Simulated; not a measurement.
How far is PAW off for HgBr2?

```
Hg Br
1.0
     0.00000    3.55276    3.55276
     3.55276    0.00000    3.55276
     3.55276    3.55276    0.00000
Hg Br
1 2
Direct
  0.00000 0.00000 0.00000
  0.25000 0.25000 0.25000
  0.75000 0.75000 0.75000
```

Atoms are numbered in the order listed.

The structure comes from a relaxation in the same program, started in the fluorite type, and has space group Fm-3m. Whether it is a known phase or the ground state wasn't checked.

Spin–orbit coupling is left out, though it moves levels of the heavy atoms by tenths of an eV or more.

All numbers are computed: DFT, PBE, PAW with the program's default frozen-core files, scalar-relativistic; DFT, PBE, all-electron PAW with datasets made for the crystal, scalar-relativistic; DFT, PBE, all-electron LAPW, scalar-relativistic.

For PAW: a Γ-centred 9×9×9 k mesh, Fermi–Dirac smearing of 0.03 eV, cutoff 420 eV, no spin polarisation. The crystal-made all-electron datasets (AE datasets) take a cutoff of 240 eV at this cell. LAPW targets a basis error of 1 meV/atom. The runs share mesh, smearing and spin set-up. Plane-wave (PAW) pressures include the program's estimate of the Pulay term.

Stress and pressure are positive in compression.

Levels count from the Fermi level.

```csv
quantity,PAW,AE datasets,LAPW
pressure (GPa),0.03,0.02,0.02
highest filled level at Γ (eV),-0.904,-0.904,-0.904
lowest empty level at Γ (eV),4.919,4.921,4.921
highest filled level at K (eV),-0.138,-0.138,-0.138
lowest empty level at K (eV),1.303,1.304,1.304
highest filled level at X (eV),-0.119,-0.120,-0.120
lowest empty level at X (eV),0.990,0.991,0.991
```

PAW's pressure differs from the LAPW value by about 0.01 GPa or less.

Timing: 3 timed runs behind this (inputs of 3 atoms) needed 11 to 43 s of wall time each, on one thread (processor not recorded). The program was a development build.
